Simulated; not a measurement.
**Ga2AsP: the cell at several levels of theory**

Aim: relax an ordered 4-atom cell of Ga2AsP on the rocksalt lattice (R-3m) with PBE and r2SCAN and see how far the functionals disagree on the cell. This is a trial cell built on a prototype, not taken from a measured structure, and it needn't be the compound's ground state.

Code: an electronic-structure code. PAW datasets, plane waves, zero pressure. No spin polarisation. The prototype was imposed, so other structures may be more stable.

## (1) The cell

This is the cell as the run starts from it, not yet at rest; its lengths are not the crystal's.

The symmetry is R-3m (No. 166, trigonal); conventional cell a = 3.505 Å, c = 17.171 Å, 15.22 Å³ an atom. Near P stand 6 Ga at 2.48 Å; near As stand 6 Ga at 2.48 Å; near Ga stand 3 P at 2.48 Å and 3 As at 2.48 Å.

The structure in full:

Space group R-3m:H (No. 166). a = 3.505 Å, b = 3.505 Å, c = 17.171 Å, α = 90.00°, β = 90.00°, γ = 120.00°
```csv
atom,site,symmetry,x,y,z
P,3a,-3m,0.0000,0.0000,0.0000
As,3b,-3m,0.3333,0.6667,0.1667
Ga,6c,3m,0.0000,0.0000,0.2500
```

## (2) Relaxation with PBE

input.yaml reads:

```yaml
crystal:
  lattice:
    - [1.7524846077, 1.01179746, 5.7235907611]
    - [-1.7524846077, 1.01179746, 5.7235907611]
    - [0.0, -2.02359492, 5.7235907611]
  atoms:
    - { symbol: P, position: [1.0, 0.0, 0.0] }
    - { symbol: As, position: [0.5, 0.5, 0.5] }
    - { symbol: Ga, position: [0.25, 0.25, 0.25] }
    - { symbol: Ga, position: [0.75, 0.75, 0.75] }
kpoints:
  mp_grid: { grid: [8, 8, 8] }
hamiltonian:
  xc: pbe
scf:
  occupations: { method: fermi_dirac, width: 0.02 }
relax:
  f_tol: 0.005
  cell: {}
```

Started as:

```console
$ dft run input.yaml --threads 2 --pin off --max-ram 2211MiB --backend cpu --events-out ev --progress --plain --runs-dir out
```

After this run come: Relaxation with r2SCAN.

Q: Predict the outcome of this session. Wanted: for each run, a; c; volume; space group; SCF geometries.

As calculated:

```
 level  a (Å)   c (Å)  volume (Å³/atom)  space group  SCF geometries
   PBE  3.698  18.584            18.341         R-3m               9
r2SCAN  3.667  18.366            17.826         R-3m               5
```

From the start to the first minimum the volume moved by +20.5 %. r2SCAN gives the smallest cell and PBE the largest; they differ by 2.9 % in volume, a mean of 1.0 % in length.

Wall-clock times with 4 atoms in the input: PBE relaxation, 31 s; r2SCAN relaxation, 44 s. They ran on 2 threads of Arm Neoverse V1. This isn't a like-for-like benchmark. The hosts were shared, and the program was a development build.
